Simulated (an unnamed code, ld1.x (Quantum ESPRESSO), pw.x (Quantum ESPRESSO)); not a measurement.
From atom to crystal: PAW potential for W

tungsten (W), PAW, made with ld1.x (Quantum ESPRESSO) 7.5 (PBE, scalar-relativistic). Core [Kr] 4d10 4f14, reference 5s2 5p6 5d4 6s0 6p0 (charge +2). Waves: 5s (bound): rcut 1.90, rcutus 2.05 bohr; 6s (bound, empty): rcut 1.90, rcutus 2.05 bohr; 5p (bound): rcut 1.85, rcutus 2.05 bohr; 6p (bound, empty): rcut 1.85, rcutus 2.05 bohr; 5d (bound): rcut 2.05, rcutus 2.80 bohr; 5d channel at 3.05 Ry: rcut 2.05, rcutus 2.80 bohr; 5f channel at 0.25 Ry: rc 2.80 bohr. Local part: the f channel. Core correction: none. Augmentation charge: BESSEL, radius 2.05 bohr.

Crystal test: sc W in pw.x 7.5, no spin, 12³ k-points, Fermi–Dirac smearing 0.01 Ry, cutoffs 45/360 Ry. The lattice is a test structure that the element need not adopt, and mesh and smearing are coarse.

pw.x input:

```
&control
  calculation='scf', prefix='x', pseudo_dir='./', outdir='./tmp', tstress=.true., disk_io='none'
/
&system
  ibrav=0, nat=1, ntyp=1, ecutwfc=45, ecutrho=360, nbnd=15,
  occupations='smearing', smearing='fd', degauss=0.01
/
&electrons
  conv_thr=1e-09, mixing_beta=0.4, electron_maxstep=70
/
ATOMIC_SPECIES
W 1.0 W.UPF
CELL_PARAMETERS angstrom
  2.64664343 0.00000000 0.00000000
  0.00000000 2.64664343 0.00000000
  0.00000000 0.00000000 2.64664343
ATOMIC_POSITIONS crystal
W 0.0000 0.0000 0.0000
K_POINTS automatic
12 12 12 0 0 0
```

```bash
pw.x < W.scf.in > W.scf.out
```

Problem. How does the run end?

Solution. It converges; the pressure is -3.73 GPa against -2.09 GPa from all-electron LAPW. The largest radius (2.80 bohr) exceeds half the bond length (2.50 bohr), so the spheres overlap, which is one possible source of error among others. Atomic configuration tests: test run stopped at test 1 of 7 (negative rho). The log shows:

```
     Exchange-correlation= SLA  PW   PBX  PBC
     number of k points=    84  Fermi-Dirac smearing, width (Ry)=  0.0100
     iteration #  1     ecut=    45.00 Ry     beta= 0.40
     total energy              =    -759.78297737 Ry
     estimated scf accuracy    <       4.79003658 Ry
     iteration #  2     ecut=    45.00 Ry     beta= 0.40
     total energy              =    -759.74966506 Ry
     estimated scf accuracy    <       0.54090273 Ry
     iteration #  3     ecut=    45.00 Ry     beta= 0.40
     total energy              =    -760.06981911 Ry
     estimated scf accuracy    <       0.16463563 Ry
     iteration #  4     ecut=    45.00 Ry     beta= 0.40
     total energy              =    -759.78164373 Ry
     estimated scf accuracy    <       0.13605779 Ry
     [... 17 iterations left out ...]
     iteration # 22     ecut=    45.00 Ry     beta= 0.40
     total energy              =    -760.16973101 Ry
     estimated scf accuracy    <       0.00000003 Ry
     iteration # 23     ecut=    45.00 Ry     beta= 0.40
     total energy              =    -760.16973101 Ry
     estimated scf accuracy    <          9.7E-09 Ry
     iteration # 24     ecut=    45.00 Ry     beta= 0.40
     total energy              =    -760.16973101 Ry
     estimated scf accuracy    <          2.5E-09 Ry
     iteration # 25     ecut=    45.00 Ry     beta= 0.40
     the Fermi energy is    18.0425 ev
!    total energy              =    -760.16973101 Ry
     estimated scf accuracy    <          3.8E-10 Ry
     smearing contrib. (-TS)   =      -0.00275205 Ry
     The total energy is F=E-TS. E is the sum of the following terms:
     one-electron contribution =     -22.56778104 Ry
     hartree contribution      =      23.94323974 Ry
     xc contribution           =     -15.60422548 Ry
     ewald contribution        =    -111.19023339 Ry
     one-center paw contrib.   =    -634.74797878 Ry
     convergence has been achieved in  25 iterations
          total   stress  (Ry/bohr**3)                   (kbar)     P=      -37.33
     Message from routine punch:
     Nothing written, as per user request (disk_io='none')
```

Timing: one of the runs behind this took 1 s on one thread of Arm Neoverse V2. The host was shared with other jobs.
